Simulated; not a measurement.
**Rb$_{2}$PtC$_{2}$, a known structure type with other elements, at an estimated volume**

```
C Rb Pt
1.0
     2.69080    4.66061    0.00000
    -2.69080    4.66061    0.00000
     0.00000    0.00000    5.31200
C Rb Pt
2 2 1
Direct
  0.00000 0.00000 0.38090
  0.00000 0.00000 0.61910
  0.33330 0.33340 0.27750
  0.66670 0.66660 0.72250
  0.00000 0.00000 0.00000
```

Single point with PBE, no spin polarisation. Cutoff 420 eV, PAW datasets, 6×6×5 Γ-centred k mesh, fermi-dirac filling (width 0.0112 eV).

Problem. Is the cell too large or too small?

Solution. The pressure is -0.5 GPa (compression positive), so with the atoms held at these fractions the cell is close to zero pressure; the forces are large, so a full relaxation may end otherwise. The principal stresses -2.8, 0.7, 0.7 GPa differ, so its shape would change too.

Problem. What is the formation energy?

Solution. -0.07 eV an atom against the elements' usual phases (free molecules for gases, crystals otherwise, with no correction for O₂ or N₂), so it is bound against them; other compounds may still compete. Relaxing would lower it.

Problem. Which atom feels the largest force, and which way?

Solution. The largest is on C1 (and as large on other atoms): 1.11 eV/Å, components (0.00, 0.00, -1.11). It makes 180° with the line to a nearest neighbour, C2 at 1.27 Å, pointing away from it.

Problem. What is the band gap?

Solution. The gap is 1.30 eV, direct at the points sampled.

Origin: a known structure type with other elements, at an estimated volume, so it need not be a known compound. Caveats: no spin-orbit coupling, which can shift this gap by tenths of an eV; the mesh misses a band edge that the path finds.

Cost: the run behind this (5 atoms in its input) needed 56 s of wall time on one thread (processor not recorded). The program was a development build.
